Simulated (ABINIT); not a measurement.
# TiCl2 (Fm-3m) in ABINIT: single point with LDA

Aim: the single point of TiCl2 with LDA.

All numbers are computed with ABINIT 10.8.3 (patched build); they aren't measurements. Logs are shortened: lines on timing, memory, paths and dates and some standing lists are left out, and cuts for length are marked. The log counts tension as positive stress, the text compression.

### Step 1. Starting point

It takes space group Fm-3m (No. 225, cubic). The conventional cell has a = 6.399 Å, b = 6.399 Å, c = 6.399 Å, α = 90.00°, β = 90.00°, γ = 90.00°. Ti (site symmetry m-3m) has 8 Cl at 2.77 Å as nearest neighbours. Around Cl (site symmetry -43m) lie 4 Ti at 2.77 Å.

The cell comes from a database or a generator and needn't be the stable form of this composition.

### Step 2. Single point, LDA

run.abi reads:

```
# Pseudopotentials
pp_dirpath "./"
pseudos "Ti.upf, Cl.upf"

# Structure
acell 3*1.0 Angstrom
rprim
     0.0000000000     3.1996761100     3.1996761100
     3.1996761100     0.0000000000     3.1996761100
     3.1996761100     3.1996761100     0.0000000000
ntypat 2
znucl 22 17
natom 3
typat 1 2 2
xcart
     0.0000000000     0.0000000000     0.0000000000
     3.0232557677     3.0232557677     3.0232557677
     9.0697673031     9.0697673031     9.0697673031

# Plane-wave basis
ecut 1142.878222 eV

# k points
kptopt 1
ngkpt 5 5 5
nshiftk 1
shiftk 0.0 0.0 0.0

# Exchange and correlation
ixc 7

# Bands and occupations
nband 17
occopt 3
tsmear 0.05 eV

# SCF cycle
nstep 100
tolvrs 1.0e-10

# Output
iomode 3
prtwf 0
prteig 0
prtebands 0
enunit 2
prtden 1
prtvha 1
prtvclmb 1
prtpot 1
prtelf 1
```

Potentials or basis: PseudoDojo NC SR LDA v0.4.1 standard.

Command:

```
> abinit run.abi > log 2>&1
```

run.abo:

```text
.Version 10.8.3 of ABINIT
 Symmetries : space group Fm -3 m (#225); Bravais cF (face-center cubic)
================================================================================
 Values of the parameters that define the memory need of the present run
     intxc =       0    ionmov =       0      iscf =       7    lmnmax =       6
     lnmax =       6     mgfft =      50  mpssoang =       3    mqgrid =    3001
     natom =       3  nloc_mem =       1    nspden =       1   nspinor =       1
    nsppol =       1      nsym =      48    n1xccc =    2501    ntypat =       2
    occopt =       3   xclevel =       1
       mpw =        5777          nfft =      125000          nkpt =          10
================================================================================
================================================================================

--------------------------------------------------------------------------------
------------- Echo of variables that govern the present computation ------------
--------------------------------------------------------------------------------
 -outvars: echo values of preprocessed input variables --------
            acell      1.8897261259E+00  1.8897261259E+00  1.8897261259E+00 Bohr
              amu      4.78800000E+01  3.54527000E+01
             ecut      4.20000000E+01 Hartree
           enunit           2
              ixc           7
         kptrlatt        5    0    0      0    5    0      0    0    5
          kptrlen      4.27552931E+01
            natom           3
            nband          17
            ngfft          50      50      50
             nkpt          10
            nstep         100
             nsym          48
           ntypat           2
           occopt           3
        prtebands           0
           prteig           0
           prtelf           1
           prtpot           1
         prtvclmb           1
           prtvha           1
            prtwf           0
            rprim      0.0000000000E+00  3.1996761100E+00  3.1996761100E+00
                       3.1996761100E+00  0.0000000000E+00  3.1996761100E+00
                       3.1996761100E+00  3.1996761100E+00  0.0000000000E+00
          spgroup         225
           tolvrs      1.00000000E-10
           tsmear      1.83746611E-03 Hartree
            typat      1  2  2
           xangst      0.0000000000E+00  0.0000000000E+00  0.0000000000E+00
                       1.5998380550E+00  1.5998380550E+00  1.5998380550E+00
                       4.7995141650E+00  4.7995141650E+00  4.7995141650E+00
            xcart      0.0000000000E+00  0.0000000000E+00  0.0000000000E+00
                       3.0232557698E+00  3.0232557698E+00  3.0232557698E+00
                       9.0697673093E+00  9.0697673093E+00  9.0697673093E+00
             xred      0.0000000000E+00  0.0000000000E+00  0.0000000000E+00
                       2.5000000000E-01  2.5000000000E-01  2.5000000000E-01
                       7.5000000000E-01  7.5000000000E-01  7.5000000000E-01
            znucl       22.00000   17.00000

================================================================================

 chkinp: Checking input parameters for consistency.

================================================================================
== DATASET  1 ==================================================================

--- !DatasetInfo
iteration_state: {dtset: 1, }
dimensions: {natom: 3, nkpt: 10, mband: 17, nsppol: 1, nspinor: 1, nspden: 1, mpw: 5777, }
cutoff_energies: {ecut:  42.0, pawecutdg:  -1.0, }
electrons: {nelect:   2.60000000E+01, charge:   0.00000000E+00, occopt:   3.00000000E+00, tsmear:   1.83746611E-03, }
meta: {optdriver: 0, ionmov: 0, optcell: 0, iscf: 7, paral_kgb: 0, }
...

 Exchange-correlation functional for the present dataset will be:
  LDA: Perdew-Wang 92 LSD fit to Ceperley-Alder data - ixc=7
  J.P.Perdew and Y.Wang, PRB 45, 13244 (1992)

 Real(R)+Recip(G) space primitive vectors, cartesian coordinates (Bohr,Bohr^-1):
 R(1)=  0.0000000  6.0465115  6.0465115  G(1)= -0.0826923  0.0826923  0.0826923
 R(2)=  6.0465115  0.0000000  6.0465115  G(2)=  0.0826923 -0.0826923  0.0826923
 R(3)=  6.0465115  6.0465115  0.0000000  G(3)=  0.0826923  0.0826923 -0.0826923
 Unit cell volume ucvol=  4.4212457E+02 bohr^3
 Angles (23,13,12)=  6.00000000E+01  6.00000000E+01  6.00000000E+01 degrees

 getcut: wavevector=  0.0000  0.0000  0.0000  ngfft=  50  50  50
         ecut(hartree)=     42.000   => boxcut(ratio)=   2.00509

--- Pseudopotential description ------------------------------------------------
- pspini: atom type   1  psp file is ./Ti.upf
12 -1012 2 -1 1568                            pspcod,pspxc,lmax,lloc,mmax
     nproj     2     2     2

- pspini: atom type   2  psp file is ./Cl.upf
12 -1012 2 -1 1016                            pspcod,pspxc,lmax,lloc,mmax
     nproj     2     2     2

   8.47958337E+02                                ecore*ucvol(ha*bohr**3)
--------------------------------------------------------------------------------

================================================================================

--- !BeginCycle
iteration_state: {dtset: 1, }
solver: {iscf: 7, nstep: 100, nline: 4, wfoptalg: 0, }
tolerances: {tolvrs: 1.00E-10, }
...

     iter   Etot(hartree)      deltaE(h)  residm     vres2
 ETOT  1  -92.109572537307    -9.211E+01 1.246E-01 1.983E+02
 ETOT  2  -92.119124371204    -9.552E-03 8.514E-02 9.166E+02
 ETOT  3  -92.239067716967    -1.199E-01 2.341E-02 2.176E+01
 ETOT  4  -92.241806006547    -2.738E-03 2.800E-02 3.672E+00
 ETOT  5  -92.242365713861    -5.597E-04 1.620E-02 2.776E-01
 ETOT  6  -92.242456469636    -9.076E-05 8.422E-03 3.803E-03
 ETOT  7  -92.242482861851    -2.639E-05 6.582E-03 4.312E-03
 ETOT  8  -92.242495448879    -1.259E-05 8.668E-03 1.021E-04
 ETOT  9  -92.242499592878    -4.144E-06 1.494E-03 4.053E-07
 ETOT 10  -92.242500613628    -1.021E-06 1.050E-03 1.584E-05
 ETOT 11  -92.242500844804    -2.312E-07 2.542E-04 3.417E-06
 ETOT 12  -92.242500895775    -5.097E-08 1.388E-04 2.116E-06
 ETOT 13  -92.242500908228    -1.245E-08 3.995E-05 2.505E-07
 ETOT 14  -92.242500911618    -3.390E-09 2.499E-05 1.632E-07
 ETOT 15  -92.242500912808    -1.190E-09 6.266E-06 1.536E-08
 ETOT 16  -92.242500913284    -4.761E-10 4.536E-06 9.710E-09
 ETOT 17  -92.242500913508    -2.239E-10 1.147E-06 4.069E-09
 ETOT 18  -92.242500913617    -1.088E-10 8.075E-07 9.595E-10
 ETOT 19  -92.242500913670    -5.384E-11 2.047E-07 4.024E-10
 ETOT 20  -92.242500913702    -3.163E-11 1.830E-07 9.342E-12

 At SCF step   20       vres2   =  9.34E-12 < tolvrs=  1.00E-10 =>converged.

 Compute ELF
--------------------------------------------------------------------------------

 Compute kinetic energy density

 Compute gradient of the electron density
 Electron Localization Function (ELF) [min:0;max:1]
)     Maximum=    9.2939E-01  at reduced coord.    0.0800    0.9200    0.9200
)     Minimum=    1.8391E-05  at reduced coord.    0.2600    0.2400    0.2400
   Integrated=    1.4438E+02

--------------------------------------------------------------------------------
 End of ELF section

 Cartesian components of stress tensor (hartree/bohr^3)
  sigma(1 1)=  3.74045569E-04  sigma(3 2)=  0.00000000E+00
  sigma(2 2)=  3.74045569E-04  sigma(3 1)=  0.00000000E+00
  sigma(3 3)=  3.74045569E-04  sigma(2 1)=  0.00000000E+00

--- !ResultsGS
iteration_state: {dtset: 1, }
comment   : Summary of ground state results
lattice_vectors:
- [  0.0000000,   6.0465115,   6.0465115, ]
- [  6.0465115,   0.0000000,   6.0465115, ]
- [  6.0465115,   6.0465115,   0.0000000, ]
lattice_lengths: [   8.55106,    8.55106,    8.55106, ]
lattice_angles: [ 60.000,  60.000,  60.000, ] # degrees, (23, 13, 12)
lattice_volume:   4.4212457E+02
convergence: {deltae: -3.163E-11, res2:  9.342E-12, residm:  1.830E-07, diffor: null, }
etotal    :  -9.22425009E+01
entropy   :   0.00000000E+00
fermie    :   2.07683921E-01
cartesian_stress_tensor: # hartree/bohr^3
- [  3.74045569E-04,   0.00000000E+00,   0.00000000E+00, ]
- [  0.00000000E+00,   3.74045569E-04,   0.00000000E+00, ]
- [  0.00000000E+00,   0.00000000E+00,   3.74045569E-04, ]
pressure_GPa:  -1.1005E+01
xred      :
- [  0.0000E+00,   0.0000E+00,   0.0000E+00, Ti]
- [  2.5000E-01,   2.5000E-01,   2.5000E-01, Cl]
- [  7.5000E-01,   7.5000E-01,   7.5000E-01, Cl]
cartesian_forces: # hartree/bohr
- [  4.34884864E-32,   4.34884864E-32,  -1.01473135E-31, ]
- [  1.30465459E-31,  -4.34884864E-32,  -1.44961621E-32, ]
- [ -1.73953946E-31,  -5.47382213E-48,   1.15969297E-31, ]
force_length_stats: {min:   1.18656201E-31, max:   2.09066624E-31, mean:   1.55335799E-31, }
...

 Integrated electronic density in atomic spheres:
 ------------------------------------------------
 Atom  Sphere_radius  Integrated_density
    1        2.00000          9.45661120
    2        2.00000          5.03445059
    3        2.00000          5.03445059
================================================================================

 ----iterations are completed or convergence reached----

 Mean square residual over all n,k,spin=   21.509E-10; max=  18.302E-08
 reduced coordinates (array xred) for    3 atoms
       0.000000000000      0.000000000000      0.000000000000
       0.250000000000      0.250000000000      0.250000000000
       0.750000000000      0.750000000000      0.750000000000
 rms dE/dt=  7.2279E-31; max dE/dt=  1.5777E-30; dE/dt below (all hartree)
    1       0.000000000000      0.000000000000      0.000000000000
    2       0.000000000000     -0.000000000000      0.000000000000
    3      -0.000000000000      0.000000000000      0.000000000000

 cartesian coordinates (angstrom) at end:
    1      0.00000000000000     0.00000000000000     0.00000000000000
    2      1.59983805500000     1.59983805500000     1.59983805500000
    3      4.79951416500000     4.79951416500000     4.79951416500000

 cartesian forces (hartree/bohr) at end:
    1      0.00000000000000     0.00000000000000    -0.00000000000000
    2      0.00000000000000    -0.00000000000000    -0.00000000000000
    3     -0.00000000000000    -0.00000000000000     0.00000000000000
 frms,max,avg= 9.2442637E-32 1.7395395E-31   0.000E+00  0.000E+00  0.000E+00 h/b

 cartesian forces (eV/Angstrom) at end:
    1      0.00000000000000     0.00000000000000    -0.00000000000000
    2      0.00000000000000    -0.00000000000000    -0.00000000000000
    3     -0.00000000000000    -0.00000000000000     0.00000000000000
 frms,max,avg= 4.7535915E-30 8.9450715E-30   0.000E+00  0.000E+00  0.000E+00 e/A
 length scales=  1.889726125908  1.889726125908  1.889726125908 bohr
              =  1.000000000000  1.000000000000  1.000000000000 angstroms
 Fermi (or HOMO) energy (hartree) =   0.20768   Average Vxc (hartree)=  -0.36682
 Eigenvalues (hartree) for nkpt=  10  k points:
 kpt#   1, nband= 17, wtk=  0.00800, kpt=  0.0000  0.0000  0.0000 (reduced coord)
  -1.90543   -1.04395   -1.04395   -1.04395   -0.43972   -0.37652   -0.02425   -0.02425
  -0.02425    0.06616    0.06616    0.06616    0.19777    0.19777    0.26081    0.26081
   0.26174
      occupation numbers for kpt#   1
   2.00000    2.00000    2.00000    2.00000    2.00000    2.00000    2.00000    2.00000
   2.00000    2.00000    2.00000    2.00000    1.99098    1.99098    0.00000    0.00000
   0.00000
 prteigrs : prtvol=0 or 1, do not print more k-points.

 Fermi (or HOMO) energy (eV) =   5.65137   Average Vxc (eV)=  -9.98173
 Eigenvalues (   eV  ) for nkpt=  10  k points:
 kpt#   1, nband= 17, wtk=  0.00800, kpt=  0.0000  0.0000  0.0000 (reduced coord)
 -51.84929  -28.40740  -28.40740  -28.40740  -11.96543  -10.24570   -0.65997   -0.65997
  -0.65997    1.80027    1.80027    1.80027    5.38154    5.38154    7.09696    7.09696
   7.12239
 prteigrs : prtvol=0 or 1, do not print more k-points.

--- !EnergyTerms
iteration_state     : {dtset: 1, }
comment             : Components of total free energy in Hartree
kinetic             :  3.48264626649433E+01
hartree             :  2.15850113716451E+01
xc                  : -1.75002981966559E+01
Ewald energy        : -6.14313278355379E+01
psp_core            :  1.91791722986723E+00
local_psp           : -7.62351270279595E+01
non_local_psp       :  4.59813458488337E+00
internal            : -9.22392272088143E+01
'-kT*entropy'       : -3.27370488771591E-03
total_energy        : -9.22425009137020E+01
total_energy_eV     : -2.51004632065800E+03
band_energy         : -1.11440689405022E+01
...

 Cartesian components of stress tensor (hartree/bohr^3)
  sigma(1 1)=  3.74045569E-04  sigma(3 2)=  0.00000000E+00
  sigma(2 2)=  3.74045569E-04  sigma(3 1)=  0.00000000E+00
  sigma(3 3)=  3.74045569E-04  sigma(2 1)=  0.00000000E+00

-Cartesian components of stress tensor (GPa)         [Pressure= -1.1005E+01 GPa]
- sigma(1 1)=  1.10048006E+01  sigma(3 2)=  0.00000000E+00
- sigma(2 2)=  1.10048006E+01  sigma(3 1)=  0.00000000E+00
- sigma(3 3)=  1.10048006E+01  sigma(2 1)=  0.00000000E+00

== END DATASET(S) ==============================================================
================================================================================

 -outvars: echo values of variables after computation  --------
            acell      1.8897261259E+00  1.8897261259E+00  1.8897261259E+00 Bohr
           etotal     -9.2242500914E+01
            fcart      4.3488486436E-32  4.3488486436E-32 -1.0147313502E-31
                       1.3046545931E-31 -4.3488486436E-32 -1.4496162145E-32
                      -1.7395394575E-31 -5.4738221263E-48  1.1596929716E-31
            rprim      0.0000000000E+00  3.1996761100E+00  3.1996761100E+00
                       3.1996761100E+00  0.0000000000E+00  3.1996761100E+00
                       3.1996761100E+00  3.1996761100E+00  0.0000000000E+00
           strten      3.7404556896E-04  3.7404556896E-04  3.7404556896E-04
                       0.0000000000E+00  0.0000000000E+00  0.0000000000E+00
           xangst      0.0000000000E+00  0.0000000000E+00  0.0000000000E+00
                       1.5998380550E+00  1.5998380550E+00  1.5998380550E+00
                       4.7995141650E+00  4.7995141650E+00  4.7995141650E+00
             xred      0.0000000000E+00  0.0000000000E+00  0.0000000000E+00
                       2.5000000000E-01  2.5000000000E-01  2.5000000000E-01
                       7.5000000000E-01  7.5000000000E-01  7.5000000000E-01
 Calculation completed.
```

Run time: 64 s. Hardware: 1 thread of Arm Neoverse V1, shared host; peak memory 0.09 GiB.

What came out:

```yaml
Free_energy: -2510.0463 eV
Pressure: -11.0 GPa
Band_gap_on_the_k_mesh: none (metal or under the smearing width)
Valence_electrons_inside_the_program's_atomic_spheres: Ti 9.46; Cl 5.03
```

Caveat: semilocal functionals often make such compounds metallic where correlation or magnetic order opens a gap, which also shifts bond lengths.
